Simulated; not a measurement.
**Phonons of ScTe (NiAs-type structure)**

Method: PBEsol, scalar-relativistic; no spin polarisation; PAW, 420 eV, Gaussian smearing of 0.15 eV. The datasets are the program's generated set soft_2.

```
Sc Te
1.0
     4.06681    0.00000    0.00000
    -2.03340    3.52196    0.00000
     0.00000    0.00000    6.87041
Sc Te
2 2
Cartesian
  0.0000 0.0000 0.0000
  0.0000 0.0000 3.4352
  0.0000 2.3480 1.7176
  2.0334 1.1740 5.1528
```

The compound is reported in the structure type of the start.

Force constants come from finite displacements in a 2×2×1 supercell (the unit cell's 10×10×6 k-mesh, folded to it); the long-range dipole term is not included. Points in reciprocal vectors of this cell: Γ = (0.000, 0.000, 0.000), M = (0.500, 0.000, 0.000), K = (0.333, 0.333, 0.000), A = (0.000, 0.000, 0.500), L = (0.500, 0.000, 0.500), H = (0.333, 0.333, 0.500).

The supercell isn't repeated along every axis, so wave vectors with a part along such an axis can't be had from it and are left out, and thermodynamic sums miss that dispersion.

Is the structure dynamically stable along this path, and where does the spectrum end?

Yes: no branch is imaginary beyond numerical noise. The highest frequency is 227 cm⁻¹, at Γ. Points that don't fit the supercell are interpolated.

Frequencies at the named points (cm⁻¹, imaginary ones negative):
```
point                                      ω (cm⁻¹)
    Γ     0 0 0 120 120 141 199 199 209 216 216 227
    M  37 66 90 121 123 136 155 179 189 202 207 220
    K    85 85 86 98 98 133 183 183 190 190 191 219
```

What does the harmonic approximation give for the vibrational free energy, entropy and heat capacity?

Zero-point energy 27.1 meV/atom.
```tsv
T (K)	F_vib (meV/atom)	S (J/K per mole of atoms)	C_V (J/K per mole of atoms)
100	21.9	13.3	17.3
200	0.3	27.3	22.5
300	-33.2	36.8	23.8
400	-75.0	43.7	24.3
500	-123.2	49.1	24.5
600	-176.6	53.6	24.7
700	-234.2	57.4	24.7
800	-295.4	60.7	24.8
900	-359.9	63.7	24.8
1000	-427.3	66.3	24.8
```

The highest mode, 227 cm⁻¹, is worth 330 K. At 300 K the heat capacity has reached 95 % of the classical limit 3R = 24.9 J/K per mole of atoms: a mode at k_BT already holds 92 % of its classical share, and one at 1.5 k_BT 83 %.

The crystal is a metal or nearly so; low and unstable modes depend on mesh and smearing.

It ran for 3.7 min on 4 threads of Arm Neoverse V1 (shared host), peak memory 3.3 GiB.

No spin–orbit coupling, a notable omission for heavy elements.
